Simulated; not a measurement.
Cu Kα1 powder pattern (kinematic, no thermal factors).
2θ (°) (relative intensity): 28.11 (86, 1 0 0), 40.17 (100, 1 1 0), 49.75 (25, 1 1 1), 58.12 (16, 2 0 0), 65.78 (33, 2 1 0), 73.01 (33, 2 1 1), 86.77 (11, 2 2 0)

The pattern is computed from a structure relaxed with the program, DFT PBE, scalar-relativistic, plane waves, PAW. No spin polarisation. Its elements are La, N.

**Question.** Give the structure.

**Answer.** LaN.
Space group Pm-3m (No. 221). a = 3.172 Å, b = 3.172 Å, c = 3.172 Å, α = 90.00°, β = 90.00°, γ = 90.00°
```json
{"atom": "La", "site": "1a", "symmetry": "m-3m", "x": "0.0000", "y": "0.0000", "z": "0.0000"}
{"atom": "N", "site": "1b", "symmetry": "m-3m", "x": "0.5000", "y": "0.5000", "z": "0.5000"}
```

A pattern alone doesn't exclude other cells with like lines; this is the one computed.

The structure comes from a generated guess; another structure or a mixture of phases may lie lower.

Wall times with 2 atoms in the input, where recorded: PBE single point, 16 s; PBE cell relaxation, 21 s. They ran on one thread of Arm Neoverse V2. This isn't a like-for-like benchmark. The hosts were shared with other jobs. The program was a development build.
